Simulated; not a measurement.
MgCrF₆, settings compared

Input:

```yaml
crystal:
  lattice:
    - [4.885825, -0.004677, 0.013356]
    - [-2.446963, 4.239421, -0.018832]
    - [0.014194, -2.836796, 4.273731]
  atoms:
    - { symbol: Cr, position: [0.025963, 0.011738, 0.013965], spin: 1.6 }
    - { symbol: F, position: [0.253551, 0.899951, 0.760454] }
    - { symbol: F, position: [0.866777, 0.10489, 0.762543] }
    - { symbol: F, position: [0.655723, 0.519837, 0.759521] }
    - { symbol: F, position: [0.760311, 0.100099, 0.252281] }
    - { symbol: F, position: [0.157606, 0.910027, 0.257618] }
    - { symbol: F, position: [0.346885, 0.498675, 0.246624] }
    - { symbol: Mg, position: [0.511701, 0.009468, 0.508517] }
kpoints:
  mp_grid: { grid: [5, 5, 4], shift: [0.0, 0.0, 0.0] }
magnetization:
  spin_polarized: true
scf:
  occupations: { method: fermi_dirac }
hamiltonian:
  pseudopotentials: { kind: paw }
  xc: r2scan
basis:
  ecutwfc: 500
output:
  forces: true
  stress: true
  eigenvalues: true
  write_density: true
  write_potential: true
  elf: true
  volumetric_format: npy
```

The command:

```bash
dft run input.yaml --threads 1 --pin off --max-ram 2560MiB --backend cpu --events-out ev --progress --plain --runs-dir out
```

Origin of the cell: a strained cell with displaced atoms, so it need not be a known compound.

The smearing width isn't typed, so it takes its default of 0.1 eV.

Output of this run (shortened):

```
Pseudopotentials: kind: paw
Pseudopotential: Cr, paw, valence charge 14, recommended cutoff 500 eV (meta_gga), Cr.paw
Pseudopotential: F, paw, valence charge 7, recommended cutoff 500 eV (meta_gga), F.paw
Pseudopotential: Mg, paw, valence charge 10, recommended cutoff 500 eV (meta_gga), Mg.paw
Functional definition: r2SCAN
  exchange = r2scan_x(k0 = k0, k1 = k1, a1 = a1)
  correlation = r2scan_c
Crystal: 8 atoms, lattice volume = 88.304 Å³
Basis set: ecut = 500 eV, 2233 PW (Γ), exchange–correlation on 144×144×160 points (64 copies of the dense FFT grid, shifted against one another)
Bands: 42, of which v1, the nominal top of the filled ones, is band 33 counted from 1 (32 counted from 0)
Symmetry: 1 space group operations
[… 13 lines left out …]
Initial density: superposition of atomic densities (chi_scale 0.1, normalization cell, long waves kept (reshape's long-wave potential 0.03 eV rms))
Starting moments: Σ|m| = 1.6 μB on 1 of 8 sites
Functional: x = r2scan, c = r2scan; τ floored in thin density (d = 2e-4 eV/Å³)
SCF iter   1: F=—  HF=-10175.582271 eV  Δρ=6.35e-2  dr2=5.17e0  dr2_τ=5.74e-2  dr2_m=6.20e-1  M=2.000 μB ∫|m|=2.078 μB  defer=28
SCF iter   2: F=—  HF=-10174.919593 eV  Δρ=2.74e-2  dr2=2.08e0  dr2_τ=2.55e-2  dr2_m=7.66e-3  M=2.000 μB ∫|m|=2.087 μB  defer=220  κ⁻¹=1.0e0(r=1)
SCF iter   3: F=—  HF=-10174.848912 eV  Δρ=1.61e-2  dr2=9.57e-1  dr2_τ=7.23e-3  dr2_m=1.25e-3  M=2.000 μB ∫|m|=2.096 μB  defer=220  κ⁻¹=7.3e-2(r=2)
SCF iter   4: F=—  HF=-10175.022528 eV  Δρ=9.21e-3  dr2=4.12e-1  dr2_τ=1.92e-3  dr2_m=1.95e-3  M=2.000 μB ∫|m|=2.122 μB  defer=253  κ⁻¹=1.5e-2(r=3)
SCF iter   5: F=—  HF=-10175.033124 eV  Δρ=6.35e-3  dr2=9.74e-2  dr2_τ=1.01e-3  dr2_m=1.41e-3  M=2.000 μB ∫|m|=2.172 μB  defer=379  κ⁻¹=1.5e-3(r=4)
[… 11 lines left out …]
SCF iter  17: F=—  HF=-10175.075313 eV  Δρ=2.87e-5  dr2=1.23e-6  dr2_τ=1.82e-8  dr2_m=2.31e-8  M=2.000 μB ∫|m|=2.140 μB  defer=380  κ⁻¹=3.7e-5(r=8)
SCF iter  18: F=—  HF=-10175.075314 eV  Δρ=1.82e-5  dr2=3.98e-7  dr2_τ=9.60e-9  dr2_m=1.45e-8  M=2.000 μB ∫|m|=2.140 μB  defer=380  κ⁻¹=3.7e-5(r=8)
SCF iter  19: F=—  HF=-10175.075314 eV  Δρ=9.26e-6  dr2=1.46e-7  dr2_τ=4.17e-9  dr2_m=8.24e-10  M=2.000 μB ∫|m|=2.140 μB  defer=380  κ⁻¹=6.7e-5(r=8)
SCF iter  20: F=—  HF=-10175.075314 eV  Δρ=4.45e-6  dr2=3.58e-8  dr2_τ=9.33e-10  dr2_m=7.49e-10  M=2.000 μB ∫|m|=2.140 μB  defer=380  κ⁻¹=2.1e-5(r=8)
SCF iter  21: F=-10175.075314 eV  HF=-10175.075314 eV  Δρ=2.48e-6  dr2=1.26e-8  dr2_τ=3.46e-10  dr2_m=1.58e-10  M=2.000 μB ∫|m|=2.140 μB
SCF 1 converged in 21 iterations: F = -10175.075314 eV  dr2 = 1.26e-8
this state was not tested for a lower state beside it, because the mixer in use, unlike msr1, does not test its closes by its own steps (another_mixer; see scf.mixing.algorithm and scf.lower_state_search)
SCF converged after 21 iterations
Magnetization: 2.0000 μB (34.0000 up, 32.0000 down)
Absolute magnetization: 2.1482 μB (∫|ρ↑−ρ↓|, with the PAW one-centre terms)
Spin contamination: 0.0192 ħ² per cell (⟨S²⟩ above its minimum at these occupations)
Per-site moments (μB) at R_I (Å): [(1.572822, 0.725240), (0.016140, 0.730017), (0.005318, 0.761861), (0.003200, 0.760439), (0.005156, 0.760532), (0.016238, 0.732707), (0.017132, 0.725240), (0.000444, 0.761316)]
Free energy (F): -10175.075314 eV
Harris-Foulkes:  -10175.075314 eV  (|F-HF|=1.14e-8)
Internal energy: -10175.053660 eV  (E = F + TS)
E sigma→0 (E₀):  -10175.064487 eV
Entropy (-TS):   -0.021654 eV (-2.707 meV/atom)
Fermi energy:    3.704822 eV
--- Per-component energies (eV) ---
  E_band       = -1006.598994
  E_kinetic    = 1669.368618
  E_local      = -7419.151333  (includes V_loc(G=0)·N_el)
  E_nonlocal   = 608.713107
  E_hartree    = 2850.991059
  E_xc         = -640.977136
  E_vxc        = -936.771784  (∫ρ·V_xc dr)
  E_paw        = -2712.952592  (= ΣΔE_a)
  E_vpaw       = -696.591001  (= ΣTr[D̂ρ^β])
  E_aug_tail   = 0.006181  (compensation charges beyond the density's cutoff)
  E_vtau       = 65.843227  (kinetic-family band-sum trace: ∫τ·v_τ [+ j·A + Jᵃ·Aᵃ] dr)
  E_ewald      = -4530.564681
  E_core_change = -0.486885  (= ΣΔE_core)
[… 7 lines left out …]
  atom   4  F      0.083618     0.573964     0.623830
  atom   5  F      0.800143     0.946485    -0.666609
  atom   6  F     -0.616309    -0.229339    -0.300444
  atom   7  F      0.905451    -0.303843    -0.000530
  atom   8  Mg     0.278784     0.166176     0.567000
  max |Σ_I F_I| component: 1.40e-5 eV/Å
--- Stress (GPa, compression-positive) ---
       11.173265       0.346722      -0.737340
        0.346741      12.508420       0.721018
       -0.737462       0.721094      11.868774
  P = ⅓ Tr σ = 11.8502 GPa (118.502 kbar)
```

The same input was run again with these changes:

1. `basis.xc_grid` default → 3; `kpoints.mp_grid.grid` [5, 5, 4] → [2, 2, 1]
2. `basis.ecutwfc` 500 → "51.4 Ry"; `hamiltonian.pseudopotentials` { kind: paw } → { kind: paw, source: jth }
3. `scf.eigensolver.kind` default → davidson; `basis.precision` default → f64; `basis.ecutwfc` 500 → "550 eV"
4. `scf.mixing.algorithm` default → anderson; `scf.mixing.beta` default → 0.05; `scf.mixing.ndim` default → 16; `scf.algorithm` default → density_mixing

```
 run        end  SCF iterations  P (GPa)  max force component (eV/Å)  gap on mesh (eV)  moment (μB)  ΔE(σ→0) (meV/atom)
base  converged              21    11.85                       2.444                 –         2.00                   0
   1  converged              54    12.42                       2.438                 –         2.00               26.76
   2  converged              28    12.63                       2.482                 –         2.00                   –
   3  converged              22    11.83                       2.441                 –         2.00               -2.32
   4  converged              63    11.85                       2.444                 –         2.00                0.00
```

Energies are compared only where functional, datasets, charge and starting cell are the same.

Not properties of the system: run 1 (too coarse or loose: `kpoints.mp_grid.grid` = [2, 2, 1]).

Caveats of the base run: one start, so the magnetic state may not be the lowest; the k mesh is coarse if the cell is a metal.

Run 2: the cutoff lies below the datasets' advice.

The base run took 2.3 min on 1 thread of Intel(R) Xeon(R) Platinum 8488C (Sapphire Rapids), on a shared host, peak memory 0.8 GiB, from the program's own first density.
